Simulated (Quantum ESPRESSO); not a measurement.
**Al2Cl in Quantum ESPRESSO: the effect of functional**

The system is Al2Cl.

```xyz
3
Lattice="0.0000 2.9626 2.9626 2.9626 0.0000 2.9626 2.9626 2.9626 0.0000" Properties=species:S:1:pos:R:3 pbc="T T T"
Al    1.4813    1.4813    1.4813
Al    4.4439    4.4439    4.4439
Cl    0.0000    0.0000    0.0000
```

The cell was built by a generator and needn't be a form met in nature.

Alike in all runs:

| Property | Result |
| --- | --- |
| Program | Quantum ESPRESSO 7.5 |
| Task | phonons |
| k mesh | 6 × 6 × 6, shifted |
| Occupations | fermi-dirac, width 0.05 eV |
| Spin | no spin polarisation |

Each run relaxes the cell or the atoms first.

| functional | potentials or basis | cutoff | relaxed volume (Å³/atom) | highest phonon frequency (cm⁻¹) |
| --- | --- | --- | --- | --- |
| LDA | PseudoDojo 0.4.1 SR LDA standard | 762 eV | ? | ? |
| PBEsol | PseudoDojo 0.4.1 SR PBEsol standard | 789 eV | 25.94 | -10 |
| revPBE | PseudoDojo 0.4.1 SR PBE standard | 789 eV | 28.41 | -2 |
| PW91 | PseudoDojo 0.4.1 SR PBE standard | 789 eV | 27.88 | 10 |

Question: What does the run with functional LDA give?

Answer: Relaxed volume 25.34 Å³/atom; highest phonon frequency 1 cm⁻¹.

Caveats: the mesh is thin for the phonons of a metal; some modes are imaginary; the volume moved by over 15 % at a fixed basis, so the end points are rough; an odd number of electrons without spin polarisation forces a metal; a magnetic or distorted state may lie lower; the potentials were made for another functional, which shifts forces and pressure (some runs).

Runs at the PBE level aren't shown here.

Wall times: LDA phonon run, 7.9 min; PBEsol phonon run, 8.4 min; PW91 phonon run, 9 min; revPBE phonon run, 9.7 min. They ran on one thread of Arm Neoverse V2. The times give a sense of scale, and aren't a controlled comparison. The hosts were shared with other jobs, which can slow a run.
